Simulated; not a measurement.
**CrN in the zincblende structure**

Level of theory: DFT, PBEsol, scalar-relativistic, collinear spin; plane waves to 420 eV with PAW datasets, 12×12×12 k-mesh, Gaussian smearing of 0.05 eV; PAW files: the program's generated set soft_2.

```
CELL_PARAMETERS angstrom
0.00000 2.16730 2.16730
2.16730 0.00000 2.16730
2.16730 2.16730 0.00000
ATOMIC_POSITIONS crystal
Cr 0.00000 0.00000 0.00000
N 0.25000 0.25000 0.25000
```

The start was a prototype's sites filled with these elements. The Crystallography Open Database lists the compound in space group Fm-3m (rock salt), so this is a trial structure.

Magnetic state: ferromagnetic, site spin moments Cr 1.48; N -0.08 μB.

Cell and atoms are those of this level's equilibrium.

Path: Γ–X–U | K–Γ–L–W–X, with Γ = (0.000, 0.000, 0.000), X = (-0.500, -0.500, 0.000), U = (-0.375, -0.375, 0.250), K = (-0.375, 0.000, 0.375), L = (0.000, 0.000, 0.500), W = (-0.500, -0.250, 0.250) in reciprocal vectors of the calculation's cell.

**Question.** Is it a metal or an insulator, and if it has a gap, where are the band edges on this path?

**Answer.** A metal: bands cross the Fermi level.

Levels between -4 and 4 eV from the Fermi level at the path's named points:
```tsv
point	spin	below E_F (eV)	above E_F (eV)
Γ	up	-1.35 -1.35	2.69
Γ	down		0.83 0.83 2.88
X	up	-2.27 -0.65	0.40 0.74 0.74
X	down	-3.94 -3.94 -1.41	1.66 1.92 1.92 2.05
U and K	up	-2.43 -0.99 -0.01	1.24 1.61
U and K	down	-1.40	0.93 1.39 2.83 2.97
L	up	-0.91 -0.91 -0.16	2.69 2.69
L	down		0.96 1.13 1.13 3.58 3.58
W	up	-2.48 -1.17 -0.30	0.93 1.94
W	down	-3.94 -1.59	0.30 1.80 2.24 3.55
```

The run wasn't fully tested for a lower electronic state. Site moments are of spin, integrated over atomic spheres. No antiparallel order was tried.

Time and hardware: the run behind this (2 atoms in its input, 2 SCF iterations) needed 9.9 s on 4 threads (processor not recorded). Command: `dft run input.yaml --threads 4 --pin off --max-ram 4096MiB --backend cpu --events-out ev --progress --plain --runs-dir out`. The program was a development build.
